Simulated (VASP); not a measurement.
Here is a VASP 6.6.1 calculation.

The input INCAR:

```
SYSTEM = MnF2
  PREC = Accurate
  ENCUT = 520
  EDIFF = 1E-6
  ISMEAR = 0
  SIGMA = 0.05
  LREAL = .FALSE.
  LASPH = .TRUE.
  NELM = 150
  ALGO = Normal
  ISIF = 2
  LWAVE = .FALSE.
  LCHARG = .TRUE.
  ISPIN = 2
  MAGMOM = 4 -4 0 0 0 0
  LORBIT = 11
  LMAXMIX = 4
  LDAU = .TRUE.
  LDAUTYPE = 2
  LDAUL = 2 -1
  LDAUU = 7 0
  LDAUJ = 0 0
  LDAUPRINT = 1
  GGA = CA
  LELF = .TRUE.
  LVHAR = .TRUE.
```

File KPOINTS:

```
Automatic mesh
0
G
  7 7 4
  0 0 0
```

The input POSCAR:

```
MnF2
1.0
    1.5868133000      0.9161470900      4.7975342500
   -1.5868133000      0.9161470900      4.7975342500
    0.0000000000     -3.6645883600      9.5950685000
Mn F
2 4
Direct
    0.0000000000      0.0000000000      0.0000000000
    0.0000000000      0.0000000000      0.5000000000
    0.2520000000      0.2520000000      0.1260000000
    0.2520000000      0.2520000000      0.6260000000
    0.7480000000      0.7480000000      0.3740000000
    0.7480000000      0.7480000000      0.8740000000
```

Potentials or basis: VASP PAW LDA potentials, release 64 (Mn_pv, F).

Command:

```bash
$ cat potpaw_LDA.64/Mn_pv/POTCAR potpaw_LDA.64/F/POTCAR > POTCAR
$ mpirun -np 1 vasp_std > vasp.out
```

(1) Predict the net moment.

(2) Predict the pressure.

(3) Estimate the band gap on the k mesh.

## Answers

(1) 0.00 μB per cell.

(2) -7.1 GPa.

(3) 4.05 eV.

Caveat: an odd mesh through Γ misses points on the zone boundary, where band edges often lie; forces of over 1 eV/Å show positions far from the minimum, so gaps and moduli don't describe the material at rest.

Cost: the LDA+U single point behind this (6 atoms in its input) took 9.7 min on one MPI rank of Intel Xeon 6975P-C (Granite Rapids). The host was shared with other jobs.
